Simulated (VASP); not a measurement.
# SiO (Pm-3m) in VASP: settings compared

The runs below take SiO through single point, relaxation of cell and atoms, with r2SCAN, SCAN0, PBE, HSE06, r2SCAN0.

Program: VASP 6.6.1. These are calculated values, not measurements. Logs are shortened: lines on timing, memory, paths and dates and some standing lists are left out, and cuts for length are marked.

## (1) Starting point

It takes space group Pm-3m (No. 221, cubic). The conventional cell has a = 2.807 Å, b = 2.807 Å, c = 2.807 Å, α = 90.00°, β = 90.00°, γ = 90.00°. Si (site symmetry m-3m) is surrounded by 8 O at 2.43 Å. O (site symmetry m-3m) has 8 Si at 2.43 Å as nearest neighbours.

The cell was built by a generator and needn't be a form met in nature.

## (2) Single point, r2SCAN

INCAR reads:

```
SYSTEM = SiO
PREC = Accurate
ENCUT = 520
EDIFF = 1E-7
ISMEAR = -1
SIGMA = 0.05
LREAL = .FALSE.
LASPH = .TRUE.
NELM = 60
ALGO = Normal
ISIF = 2
LWAVE = .FALSE.
LCHARG = .TRUE.
METAGGA = R2SCAN
LMIXTAU = .TRUE.
LELF = .TRUE.
LVHAR = .TRUE.
NBANDS = 12
```

KPOINTS reads:

```
Automatic mesh
0
G
  9 9 9
  0 0 0
```

POSCAR reads:

```
SiO
1.0
    2.8069700000      0.0000000000      0.0000000000
    0.0000000000      2.8069700000      0.0000000000
    0.0000000000      0.0000000000      2.8069700000
Si O
1 1
Direct
    0.0000000000      0.0000000000      0.0000000000
    0.5000000000      0.5000000000      0.5000000000
```

Potentials or basis: VASP PAW PBE potentials, release 64 (Si, O).

Command:

```
$ cat potpaw_PBE.64/Si/POTCAR potpaw_PBE.64/O/POTCAR > POTCAR
$ mpirun -np 1 vasp_std > vasp.out
```

OUTCAR:

```text
SYSTEM = SiO
   PREC = Accurate
   ENCUT = 520
   EDIFF = 1E-7
   ISMEAR = -1
   LREAL = .FALSE.
   LASPH = .TRUE.
   NELM = 60
   ISIF = 2
   METAGGA = R2SCAN

 ion  position               nearest neighbor table
   1  0.000  0.000  0.000-   2 2.43   2 2.43   2 2.43   2 2.43   2 2.43   2 2.43   2 2.43   2 2.43

   2  0.500  0.500  0.500-   1 2.43   1 2.43   1 2.43   1 2.43   1 2.43   1 2.43   1 2.43   1 2.43

  LATTYP: Found a simple cubic cell.
 ALAT       =     2.8069700000

  Lattice vectors:

 A1 = (   2.8069700000,   0.0000000000,   0.0000000000)
 A2 = (   0.0000000000,   2.8069700000,   0.0000000000)
 A3 = (   0.0000000000,   0.0000000000,   2.8069700000)

Analysis of symmetry for initial positions (statically):
=====================================================================
 Subroutine PRICEL returns:
 Original cell was already a primitive cell.

 Routine SETGRP: Setting up the symmetry group for a
 simple cubic supercell.

 Subroutine GETGRP returns: Found 48 space group operations
 (whereof 48 operations were pure point group operations)
 out of a pool of 48 trial point group operations.

The static configuration has the point symmetry O_h .

Analysis of symmetry for dynamics (positions and initial velocities):
=====================================================================
 Subroutine PRICEL returns:
 Original cell was already a primitive cell.

 Routine SETGRP: Setting up the symmetry group for a
 simple cubic supercell.

 Subroutine GETGRP returns: Found 48 space group operations
 (whereof 48 operations were pure point group operations)
 out of a pool of 48 trial point group operations.

The dynamic configuration has the point symmetry O_h .

 Subroutine INISYM returns: Found 48 space group operations
 (whereof 48 operations are pure point group operations),
 and found     1 'primitive' translations

----------------------------------------------------------------------------------------

                                     Primitive cell

  volume of cell :      22.1163

  direct lattice vectors                    reciprocal lattice vectors
     2.806970000  0.000000000  0.000000000     0.356256034  0.000000000  0.000000000
     0.000000000  2.806970000  0.000000000     0.000000000  0.356256034  0.000000000
     0.000000000  0.000000000  2.806970000     0.000000000  0.000000000  0.356256034

  length of vectors
     2.806970000  2.806970000  2.806970000     0.356256034  0.356256034  0.356256034

  position of ions in fractional coordinates (direct lattice)
[... 85 lines left out ...]
   ISIF   =      2    stress and relaxation
   ISYM   =      2    0-nonsym 1-usesym 2-fastsym
   POTIM  = 0.5000    time-step for ionic-motion
   TEBEG  =    0.0;   TEEND  =   0.0 temperature during run
   PSTRESS=    0.0 pullay stress
   NELECT =      10.0000    total number of electrons
   NUPDOWN=      -1.0000    fix difference up-down
   EMIN   =  10.00;   EMAX   =-10.00  energy-range for DOS
   EFERMI =   0.00;   METHOD = LEGACY
   ISMEAR =    -1;   SIGMA  =   0.05  broadening in eV -4-tet -1-fermi 0-gaus
   EFERMI_NEDOS =   21; number of points for ismear=-14 and -15
   IALGO  =     38    algorithm
   IMIX   =      4    mixing-type and parameters
     AMIX     =   0.40;   BMIX     =  1.00
     AMIX_MAG =   1.60;   BMIX_MAG =  1.00
  volume/ion in A,a.u.               =      11.06        74.62
  Fermi-wavevector in a.u.,A,eV,Ry     =   1.256523  2.374484 21.481554  1.578850
  Thomas-Fermi vector in A             =   2.390227
   LORBIT       =      0    0 simple, 1 ext, 2 COOP (PROOUT), +10 PAW based schemes
   METAGGA = R2SCAN    functional components
   LHFCALC =     F    Hartree Fock is set to
   AEXX    =    0.0000 exact exchange contribution
   IVDW    =     0    specifies the selected vdW correction
   LEPSILON=     F    determine dielectric tensor
   LRPA    =     F    only Hartree local field effects (RPA)
 non-spin polarized calculation
  energy-cutoff  :      520.00
  volume of cell :       22.12
 maximum number of plane-waves:       619
 NGX is ok and might be reduce to    24
   NGX = 11   NGY = 11   NGZ = 11

 number of electron      10.0000005 magnetization

 Free energy of the ion-electron system (eV)
  ---------------------------------------------------
  ext. energy  EPLUGINS =         0.00000000
  ---------------------------------------------------
  free energy    TOTEN  =       -14.32246275 eV

  energy without entropy =      -14.32015187  energy(sigma->0) =      -14.32130731

 E-fermi :   8.0549     XC(G=0): -12.0733

 val. band max:        7.7879028934   @ k =   0.4444   0.1111   0.0000
 cond. band min:       8.0887603967   @ k =   0.4444   0.1111   0.1111
 fundamental gap:      0.3008575033
 Fermi energy:         8.0549064999

 k-point     1 :       0.0000    0.0000    0.0000
  band No.  band energies     occupation
      1     -13.0648      2.00000
      2       0.7468      2.00000
      3       4.4796      2.00000
      4       4.4796      2.00000
      5       4.4796      2.00000
      6      14.5160      0.00000
      7      14.5160      0.00000
      8      16.6632      0.00000
      9      16.6632      0.00000
     10      16.6632      0.00000
     11      28.0900      0.00000
     12      28.0900      0.00000
[... 331 lines left out ...]
 k-point    24 :       0.4444    0.3333    0.1111
  band No.  band energies     occupation
      1     -11.2977      2.00000
      2      -0.8038      2.00000
      3       1.4302      2.00000
      4       5.1466      2.00000
      5       5.3027      2.00000
      6      10.8012      0.00000
      7      11.5966      0.00000
      8      15.7183      0.00000
      9      18.9980      0.00000
     10      22.2718      0.00000
     11      23.0759      0.00000
     12      24.2076      0.00000

 [... further k-points ...]
[... 5 lines left out ...]
  --------------------------------------------------------------------------------------
  -------------------------------------------------------------------------------------
  Total       -0.0674250     -0.0674250     -0.0674250     -0.0000000      0.0000000     -0.0000000
  in kB       -4.8844778     -4.8844778     -4.8844778     -0.0000000      0.0000000     -0.0000000
  external PRESSURE =      -4.8844778 kB  Pullay stress =       0.0000000 kB

 VOLUME and BASIS-vectors are now :
 -----------------------------------------------------------------------------
  energy-cutoff  :      520.00
  volume of cell :       22.12
      direct lattice vectors                 reciprocal lattice vectors
     2.806970000  0.000000000  0.000000000     0.356256034  0.000000000  0.000000000
     0.000000000  2.806970000  0.000000000     0.000000000  0.356256034  0.000000000
     0.000000000  0.000000000  2.806970000     0.000000000  0.000000000  0.356256034

 POSITION                                       TOTAL-FORCE (eV/Angst)
 -----------------------------------------------------------------------------------
      0.00000      0.00000      0.00000         0.000000      0.000000      0.000000
      1.40349      1.40349      1.40349         0.000000      0.000000      0.000000
 -----------------------------------------------------------------------------------
    total drift:                                0.000000     -0.000000     -0.000000

  FREE ENERGIE OF THE ION-ELECTRON SYSTEM (eV)
  ---------------------------------------------------
  free  energy   TOTEN  =       -14.3224627544 eV

  energy  without entropy=      -14.3201518729  energy(sigma->0) =      -14.32130731
```

Run time: 21 s. Hardware: 1 thread of AMD EPYC 9R45 (Zen 5), shared host; peak memory 0.11 GiB.

What came out:

- Free energy: -14.3225 eV
- Pressure: -0.5 GPa
- Band gap on the k mesh: none (metal or under the smearing width)

Caveat: the PAW data sets were made with another functional, which shifts forces and pressure a little.

## (3) Relaxation of cell and atoms, SCAN0

POSCAR is that of step 2.

INCAR.step1 reads:

```
PREC = Accurate
ENCUT = 600
EDIFF = 1E-5
ISMEAR = 0
SIGMA = 0.05
LREAL = F
LASPH = T
NELM = 80
ALGO = Normal
LWAVE = T
LCHARG = F
GGA = PE
```

INCAR.step2 reads:

```
PREC = Accurate
ENCUT = 600
EDIFF = 1E-6
ISMEAR = 0
SIGMA = 0.05
LREAL = F
LASPH = T
NELM = 80
ALGO = Normal
ISIF = 3
LWAVE = F
LCHARG = F
METAGGA = SCAN
LHFCALC = T
AEXX = 0.25
LMIXTAU = T
PRECFOCK = Fast
IBRION = 2
NSW = 60
EDIFFG = -0.01
ISTART = 1
```

KPOINTS reads:

```
regular mesh
0
Gamma
  5 5 5
```

Potentials or basis: VASP PAW PBE potentials, release 64 (Si, O).

Command:

```
$ cat potpaw_PBE.64/Si/POTCAR potpaw_PBE.64/O/POTCAR > POTCAR
$ cp INCAR.step1 INCAR
$ mpirun -np 1 vasp_std > vasp.out
$ cp INCAR.step2 INCAR
$ mpirun -np 1 vasp_std > vasp.out
```

Run time: 2 min. Hardware: 1 thread of AMD EPYC 9R45 (Zen 5), shared host; peak memory 0.12 GiB.

The run converged. Its results:

- Free energy: -18.0205 eV
- Relaxed volume: 10.76 Å³/atom
- Relaxed cell: a = 2.782 Å, b = 2.782 Å, c = 2.782 Å, α = 90.00°, β = 90.00°, γ = 90.00°
- Space group after relaxing (to 0.05 Å): Pm-3m (No. 221)
- Energy gained by relaxing: 3.6 meV/atom
- Ionic steps: 3
- Pressure after relaxing: 0.0 GPa
- Band gap on the k mesh: 1.67 eV, indirect (least direct gap 3.19 eV)

The path:
```csv
step,energy change (eV),largest force (eV/Å),pressure (GPa),volume (Å³)
1,0.0000,0.0000,-3.85,22.12
2,-0.0058,0.0000,1.84,21.28
3,-0.0072,0.0000,0.03,21.53
```

Final structure:
```yaml
crystal:
  lattice:
    - [2.78194, 0.00000, 0.00000]
    - [0.00000, 2.78194, 0.00000]
    - [0.00000, 0.00000, 2.78194]
  atoms:
    - { symbol: Si, position: [0.00000, 0.00000, 0.00000] }
    - { symbol: O, position: [0.50000, 0.50000, 0.50000] }
```

Levels at points of the mesh, in eV from the valence-band top:
```tsv
k point	band 3	band 4	band 5	band 6	band 7	band 8
(0.00, 0.00, 0.00)	-3.84	-3.84	-3.84	8.29	8.29	11.19
```

Caveat: the k mesh is coarse (spacing up to 0.45 Å⁻¹), so the values aren't converged, least of all with exact exchange; the PAW data sets were made with another functional, which shifts forces and pressure a little; an odd mesh through Γ misses points on the zone boundary, where band edges often lie.

(Continued in part 2 of 2.)
